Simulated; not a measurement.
Computed with an electronic-structure code, DFT PBE, scalar-relativistic, plane waves, PAW. All cells share a 420 eV cutoff and Γ-centred k meshes spaced about 0.3 Å⁻¹ or finer (0.25 for metals, 2π included). No spin polarisation.

These relaxed cells of ZnCd2SeS2 all derive from the zinc-blende structure, more or less distorted, and differ in how Zn and Cd are arranged and how Se and S are arranged on its sites.

Cell 1.

```
Zn Cd Se S
1.0
    -2.05994    2.05994    8.85852
     2.05994   -2.05994    8.85852
     2.05994    2.05994   -8.85852
Zn Cd Se S
1 2 1 2
Direct
  0.00000 0.00000 0.00000
  0.34402 0.34402 0.00000
  0.65599 0.65599 0.00000
  0.25000 0.75000 0.50000
  0.56987 0.06987 0.50000
  0.93013 0.43013 0.50000
```

Cell 2.

```
Zn Cd Se S
1.0
    -2.06885    6.17949    2.94412
     2.06885   -6.17949    2.94412
     2.06885    6.17949   -2.94412
Zn Cd Se S
1 2 1 2
Cartesian
  0.0000 0.0000 5.7959
  0.0000 4.1004 0.0442
  0.0000 8.2586 0.0442
  2.0688 0.0000 1.3100
  2.0688 4.2105 1.5550
  0.0000 1.9690 4.4992
```

Cell 3.

```
Zn Cd Se S
1.0
     4.12720    0.00000    0.00000
    -2.06360    3.57426    0.00000
     0.00000    0.00000   10.23494
Zn Cd Se S
1 2 1 2
Direct
  0.00000 0.00000 0.00094
  0.33333 0.66667 0.31853
  0.66667 0.33333 0.68611
  0.33333 0.66667 0.57851
  0.66667 0.33333 0.93554
  0.00000 0.00000 0.23037
```

Task: Rank the orderings by energy per atom.

Result: Cell 2 (Imm2) is lowest; cell 1 (I-4m2) lies 11 meV/atom higher and cell 3 (P3m1) lies 29 meV/atom higher. Cell 2, 25.1 Å³/atom, gap 1.03 eV on its mesh: around Zn lie 2 S at 2.36 Å and 2 Se at 2.50 Å; around Cd lie 3 S at 2.56–2.57 Å and 1 Se at 2.67 Å; Se is surrounded by 2 Zn at 2.50 Å and 2 Cd at 2.67 Å; around S lie 1 Zn at 2.36 Å and 3 Cd at 2.56–2.57 Å. Cell 1, 25.1 Å³/atom, gap 0.94 eV on its mesh: Zn has 4 S at 2.40 Å; Cd has 2 S at 2.56 Å and 2 Se at 2.65 Å; Se has 4 Cd at 2.65 Å; S has 2 Zn at 2.40 Å and 2 Cd at 2.56 Å. Cell 3, 25.2 Å³/atom, gap 0.66 eV on its mesh: around Zn lie 4 S at 2.35–2.48 Å; Cd on its first site is surrounded by 3 S at 2.55 Å and 1 Se at 2.66 Å; around Se lie 4 Cd at 2.63–2.66 Å; S on its first site is surrounded by 3 Zn at 2.48 Å and 1 Cd at 2.55 Å; 2 more sites not described.

Kohn–Sham gaps at this level usually fall short of measured ones. With atoms moved at random, cell 2 came back. Cell 1 and cell 3 had no clear such test and can be saddle points. Other orderings may lie lower. Some candidate types were left out of the draw beforehand, so a known form may be missing.

Time and hardware: 3 of the runs behind this (PBE cell relaxation; inputs of 6 atoms) took 89 s to 3.4 min of wall time each, on one thread of Intel Xeon Platinum 8488C (Sapphire Rapids). Launch command: `dft run input.yaml --threads 1 --pin off --max-ram 2560MiB --backend cpu --events-out ev --progress --plain --runs-dir out`. The hosts were shared with other jobs. The program was a development build.
